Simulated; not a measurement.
Steps from a short run of molecular dynamics on a 2×2×2 supercell (16 atoms) of SnS (rocksalt), relaxed with r2SCAN; forces from PBEsol, 2×2×2 mesh, Fermi-Dirac smearing of 0.146 eV, a Langevin thermostat at fixed volume, set at 1700 K. Spin polarisation is off, nuclei are classical, and the run is far too short for thermal averages. The structure comes from a prototype and may be hypothetical.

Cell vectors in Å:
```
0.0000 5.8071 5.8071
5.8071 0.0000 5.8071
5.8071 5.8071 0.0000
```

Q: At 4 fs the positions in Å are
```
Sn  -0.015  -0.008   0.008
S    2.953   2.900   2.889
Sn   2.901   2.895  -0.001
S    5.850   5.791   2.892
Sn   2.903   0.011   2.917
S    5.806   2.920   5.783
Sn   5.821   2.911   2.909
S    8.703   5.777   5.802
Sn   0.021   2.899   2.924
S    2.908   5.783   5.807
Sn   2.891   5.806   2.894
S    5.750   8.708   5.841
Sn   2.894   2.915   5.798
S    5.861   5.819   8.724
Sn   5.797   5.808   5.780
S    8.677   8.702   8.721
```
What are the forces, and how far does the free energy (smearing included) lie above that of step 0, with the atoms on their sites?

A: 1.7 meV an atom; forces in eV/Å:
```
Sn   0.022   0.034  -0.052
S   -0.210  -0.011   0.077
Sn  -0.040   0.023  -0.020
S   -0.009   0.077   0.056
Sn   0.018  -0.049  -0.040
S   -0.085  -0.049   0.132
Sn   0.012  -0.038   0.026
S    0.032   0.041   0.003
Sn  -0.049   0.056  -0.061
S   -0.019  -0.018  -0.012
Sn  -0.026   0.030   0.023
S    0.179   0.031  -0.164
Sn   0.049   0.007   0.043
S   -0.061  -0.103  -0.036
Sn  -0.004  -0.045   0.080
S    0.191   0.014  -0.055
```

Q: At 8 fs the positions in Å are
```
Sn  -0.025  -0.012   0.016
S    3.006   2.901   2.881
Sn   2.894   2.884   0.002
S    5.892   5.780   2.874
Sn   2.901   0.028   2.928
S    5.798   2.934   5.755
Sn   5.834   2.913   2.914
S    8.703   5.752   5.788
Sn   0.044   2.899   2.938
S    2.918   5.761   5.800
Sn   2.881   5.803   2.884
S    5.697   8.705   5.866
Sn   2.893   2.923   5.791
S    5.907   5.828   8.734
Sn   5.791   5.813   5.755
S    8.647   8.693   8.726
```
What are the forces, and how far does the free energy (smearing included) lie above that of step 0, with the atoms on their sites?

A: 6.2 meV an atom; forces in eV/Å:
```
Sn   0.028   0.040  -0.102
S   -0.419  -0.030   0.120
Sn  -0.052   0.049  -0.059
S   -0.036   0.141   0.122
Sn   0.047  -0.120  -0.068
S   -0.144  -0.087   0.250
Sn   0.033  -0.057   0.033
S    0.051   0.066   0.019
Sn  -0.106   0.095  -0.077
S   -0.035  -0.017  -0.029
Sn  -0.025   0.079   0.047
S    0.332   0.057  -0.312
Sn   0.080   0.015   0.087
S   -0.118  -0.186  -0.080
Sn  -0.010  -0.073   0.140
S    0.373   0.030  -0.091
```

Q: At 12 fs the positions in Å are
```
Sn  -0.032  -0.020   0.025
S    3.059   2.897   2.874
Sn   2.882   2.871   0.008
S    5.934   5.779   2.847
Sn   2.896   0.046   2.937
S    5.783   2.957   5.719
Sn   5.848   2.915   2.921
S    8.704   5.726   5.769
Sn   0.068   2.903   2.948
S    2.925   5.751   5.790
Sn   2.871   5.801   2.874
S    5.642   8.700   5.893
Sn   2.902   2.925   5.783
S    5.952   5.842   8.746
Sn   5.784   5.817   5.734
S    8.620   8.688   8.732
```
What are the forces, and how far does the free energy (smearing included) lie above that of step 0, with the atoms on their sites?

A: 13.7 meV an atom; forces in eV/Å:
```
Sn   0.027   0.027  -0.152
S   -0.630  -0.019   0.161
Sn  -0.045   0.068  -0.098
S   -0.082   0.188   0.218
Sn   0.093  -0.191  -0.094
S   -0.189  -0.140   0.382
Sn   0.056  -0.069   0.009
S    0.058   0.117   0.044
Sn  -0.154   0.114  -0.057
S   -0.041  -0.043  -0.047
Sn   0.007   0.127   0.076
S    0.475   0.103  -0.468
Sn   0.089   0.028   0.120
S   -0.194  -0.257  -0.147
Sn  -0.015  -0.079   0.180
S    0.546   0.027  -0.128
```

Q: At 20 fs the positions in Å are
```
Sn  -0.039  -0.044   0.050
S    3.147   2.881   2.856
Sn   2.866   2.837   0.009
S    6.028   5.799   2.793
Sn   2.893   0.070   2.957
S    5.755   3.025   5.639
Sn   5.863   2.914   2.939
S    8.690   5.670   5.721
Sn   0.123   2.918   2.954
S    2.912   5.738   5.760
Sn   2.830   5.795   2.849
S    5.547   8.681   5.921
Sn   2.925   2.928   5.766
S    6.045   5.869   8.784
Sn   5.767   5.823   5.697
S    8.573   8.674   8.722
```
What are the forces, and how far does the free energy (smearing included) lie above that of step 0, with the atoms on their sites?

A: 36.3 meV an atom; forces in eV/Å:
```
Sn   0.018  -0.021  -0.250
S   -1.014   0.021   0.211
Sn  -0.096   0.099  -0.158
S   -0.246   0.213   0.435
Sn   0.207  -0.321  -0.158
S   -0.254  -0.298   0.629
Sn   0.163  -0.054  -0.098
S    0.056   0.234   0.112
Sn  -0.225   0.087   0.024
S   -0.013  -0.121  -0.090
Sn   0.300   0.222   0.138
S    0.748   0.264  -0.691
Sn   0.079   0.054   0.165
S   -0.521  -0.334  -0.302
Sn  -0.001  -0.075   0.193
S    0.799   0.030  -0.161
```

Q: At 24 fs the positions in Å are
```
Sn  -0.044  -0.054   0.060
S    3.184   2.881   2.851
Sn   2.854   2.820  -0.002
S    6.082   5.807   2.784
Sn   2.897   0.074   2.967
S    5.742   3.061   5.602
Sn   5.868   2.915   2.949
S    8.689   5.646   5.699
Sn   0.158   2.929   2.955
S    2.907   5.726   5.743
Sn   2.808   5.788   2.842
S    5.505   8.685   5.921
Sn   2.935   2.932   5.753
S    6.079   5.871   8.804
Sn   5.759   5.822   5.680
S    8.563   8.670   8.718
```
What are the forces, and how far does the free energy (smearing included) lie above that of step 0, with the atoms on their sites?

A: 48.6 meV an atom; forces in eV/Å:
```
Sn   0.004  -0.067  -0.272
S   -1.170   0.026   0.224
Sn  -0.113   0.122  -0.172
S   -0.407   0.210   0.488
Sn   0.312  -0.371  -0.185
S   -0.265  -0.364   0.738
Sn   0.241  -0.046  -0.201
S    0.039   0.268   0.146
Sn  -0.261   0.065   0.078
S    0.010  -0.138  -0.103
Sn   0.531   0.259   0.145
S    0.872   0.320  -0.742
Sn   0.060   0.057   0.175
S   -0.715  -0.334  -0.342
Sn   0.010  -0.041   0.181
S    0.852   0.034  -0.159
```

Q: At 28 fs the positions in Å are
```
Sn  -0.051  -0.064   0.071
S    3.206   2.886   2.859
Sn   2.841   2.804  -0.019
S    6.135   5.802   2.783
Sn   2.902   0.075   2.971
S    5.731   3.086   5.563
Sn   5.872   2.916   2.959
S    8.693   5.624   5.678
Sn   0.188   2.942   2.951
S    2.916   5.713   5.717
Sn   2.784   5.782   2.834
S    5.469   8.689   5.921
Sn   2.945   2.936   5.741
S    6.103   5.876   8.826
Sn   5.749   5.817   5.666
S    8.561   8.670   8.719
```
What are the forces, and how far does the free energy (smearing included) lie above that of step 0, with the atoms on their sites?

A: 60.5 meV an atom; forces in eV/Å:
```
Sn  -0.027  -0.114  -0.285
S   -1.263   0.022   0.210
Sn  -0.115   0.149  -0.174
S   -0.612   0.237   0.505
Sn   0.453  -0.401  -0.189
S   -0.269  -0.407   0.894
Sn   0.302  -0.048  -0.349
S    0.036   0.296   0.167
Sn  -0.287   0.037   0.136
S    0.004  -0.141  -0.087
Sn   0.798   0.280   0.132
S    0.981   0.350  -0.783
Sn   0.031   0.046   0.161
S   -0.920  -0.349  -0.363
Sn   0.029   0.017   0.165
S    0.858   0.027  -0.141
```

The PBEsol dynamics run behind this (16 atoms in its input) took 2.6 min of wall time on 4 threads of Intel Xeon at 2.5 GHz (Skylake/Cascade Lake), with a peak memory of 1.4 GiB. Launch command: `dft run input.yaml --threads 4 --pin off --max-ram 3686MiB --backend cpu --events-out ev --progress --plain --runs-dir out`. The host was shared, so the time is rough. The program was a development build.
